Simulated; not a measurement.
Computed with DFT PBE, scalar-relativistic, plane waves, PAW. All cells share a 420 eV cutoff and Γ-centred k meshes spaced at most about 0.3 Å⁻¹ (2π included). No spin polarisation in the final relaxations.

Formation energies are uncorrected and refer to the elements' standard structures at the same level (N₂ as a molecule).

A relaxed structure of InGa5N6 has 10.27 Å³/atom, +0.121 eV/atom against the elements, a gap of 0.34 eV on its mesh:

```cif
data_structure
_symmetry_space_group_name_H-M 'P-3m1'
_symmetry_Int_Tables_number 164
_cell_length_a 3.0704
_cell_length_b 3.0704
_cell_length_c 15.0914
_cell_angle_alpha 90.000
_cell_angle_beta 90.000
_cell_angle_gamma 120.000
_cell_volume 123.21
loop_
_atom_site_label
_atom_site_type_symbol
_atom_site_symmetry_multiplicity
_atom_site_Wyckoff_symbol
_atom_site_fract_x
_atom_site_fract_y
_atom_site_fract_z
_atom_site_occupancy
In1 In 1 b 0.00000 0.00000 0.50000 1
Ga1 Ga 2 d 0.33333 0.66667 0.83752 1
Ga2 Ga 2 d 0.66667 0.33333 0.67500 1
Ga3 Ga 1 a 0.00000 0.00000 0.00000 1
N1 N 2 d 0.66667 0.33333 0.91881 1
N2 N 2 c 0.00000 0.00000 0.75635 1
N3 N 2 d 0.33333 0.66667 0.59629 1
```

Problem. Predict cell, energy and gap of AlGa5N6 with the same space group and Wyckoff sites.

Solution. AlGa5N6 has a = 2.995 Å, c = 14.681 Å: 9.50 Å³/atom, −0.158 eV/atom against the elements, a gap of 0.85 eV on its mesh. The volume per atom changes by -7.4 % and the formation energy by -0.279 eV/atom (from unrounded values). The gap widens by 0.51 eV. Covalent radii: In 1.42 Å, Al 1.21 Å; electronegativities 1.78 and 1.61. The cell follows the size of the atom. Around Al lie 6 N at 2.07 Å; Ga on a site of symmetry 3m is surrounded by 6 N at 2.12–2.14 Å; around Ga on a second site of symmetry 3m lie 6 N at 2.12–2.13 Å; around N on its first site lie 6 Ga at 2.12–2.13 Å; 3 more sites not described.

```
Al Ga N
1.0
     2.99491    0.00000    0.00000
    -1.49746    2.59367    0.00000
     0.00000    0.00000   14.68131
Al Ga N
1 5 6
Direct
  0.00000 0.00000 0.50000
  0.66667 0.33333 0.66349
  0.33333 0.66667 0.83178
  0.00000 0.00000 0.00000
  0.66667 0.33333 0.16822
  0.33333 0.66667 0.33651
  0.00000 0.00000 0.74754
  0.66667 0.33333 0.91587
  0.33333 0.66667 0.08413
  0.00000 0.00000 0.25246
  0.66667 0.33333 0.42200
  0.33333 0.66667 0.57800
```

The two cells were relaxed from separate starts that ended on the same group and sites; neither need be the stable form of its compound. Kohn–Sham gaps at this level usually fall short of measured ones. Cells relaxed within their symmetry can be saddle points.

Of two of the runs behind this (PBE cell relaxation; inputs of 12 atoms), the shorter took 75 s of wall time and the longer 5.5 min, on one thread of AMD EPYC (Zen 3) or Intel Xeon at 2.5 GHz (Skylake/Cascade Lake). Launch command: `dft run input.yaml --threads 1 --pin off --max-ram 2560MiB --backend cpu --events-out ev --progress --plain --runs-dir out`. The hosts were shared, and the program was a development build.
